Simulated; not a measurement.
Levels of theory for Hf3SiO8 (tetragonal HfO2 sites, Pmm2)

All numbers come from a PAW code. These are computed values for a non-magnetic cell that may be hypothetical; none is a measurement.

The cell is a 12-atom cell of Hf3SiO8 built on tetragonal HfO2 (relaxed group Pmm2) (it has left that coordination); cell and atoms were relaxed with r2SCAN. It is orthorhombic, Pmm2 (No. 25); conventional cell a = 3.392 Å, b = 7.130 Å, c = 5.384 Å, 10.85 Å³ an atom. Around Hf lie 7 O at 1.90–2.44 Å; around Hf lie 8 O at 2.00–2.30 Å; around O lie 4 Hf at 2.10–2.30 Å; around O lie 1 Si at 1.70 Å and 3 Hf at 2.27–2.44 Å; around O lie 3 Hf at 2.00–2.30 Å; around O lie 4 Hf at 2.00–2.32 Å; around Si lie 4 O at 1.70–1.81 Å; around O lie 2 Hf at 1.90 Å (further sites aren't listed).

```
Hf O Si
1.0
     3.39152    0.00000    0.00000
     0.00000    7.12997    0.00000
     0.00000    0.00000    5.38378
Hf O Si
3 8 1
Direct
  0.50000 0.24053 0.48278
  0.00000 0.00000 0.96852
  0.50000 0.75947 0.48278
  0.50000 0.00000 0.25804
  0.00000 0.28305 0.16305
  0.00000 0.23621 0.67883
  0.50000 0.00000 0.77304
  0.50000 0.50000 0.40391
  0.00000 0.71695 0.16305
  0.00000 0.76379 0.67883
  0.50000 0.50000 0.91605
  0.00000 0.50000 0.03110
```

Band edges at fixed r2SCAN geometry:
```csv
level,k mesh,gap (eV),kind,edges,least direct gap (eV)
PBE,8×4×6,2.97,direct,Γ,2.97
PBE+SOC,8×4×6,2.97,direct,Γ,2.97
r2SCAN,8×4×6,3.61,direct,Γ,3.61
HSE06,4×2×4,4.59,direct,Γ,4.59
PBE0,4×2×4,5.34,direct,Γ,5.34
```
PBE: smearing of 0.02 eV; the others have fixed occupations.
Wave cutoffs: 420 eV, 500 eV (r2SCAN).

HSE06 gives a direct gap of 4.59 eV at Γ. Spin-orbit coupling changes the PBE gap by 0.00 eV, to 2.97 eV.

r2SCAN covers 40 % of the step from PBE to HSE06. Spin-orbit coupling moves the least or the direct gap by up to 0.01 eV, so it can be left out where a tenth of an eV counts. Among these functionals the gap stays direct.

Only the levels marked +SOC include spin-orbit coupling.

The meshes of the hybrids are coarse, so their gaps aren't converged to the digits shown.

Timing: 7 timed runs behind this (inputs of 12 atoms) needed 7.2 to 99 s of wall time each (median 36 s), on one NVIDIA H100 GPU, with 2 threads of AMD EPYC 7R13 (Zen 3). For example: r2SCAN single point, 7.2 s; PBE band structure, 7.9 s; r2SCAN relaxation, 36 s; PBE relaxation, 43 s; HSE06 single point, 47 s; PBE0 single point, 99 s. Each time covers all that its run computed. The hosts were shared with other jobs. The program was a development build.
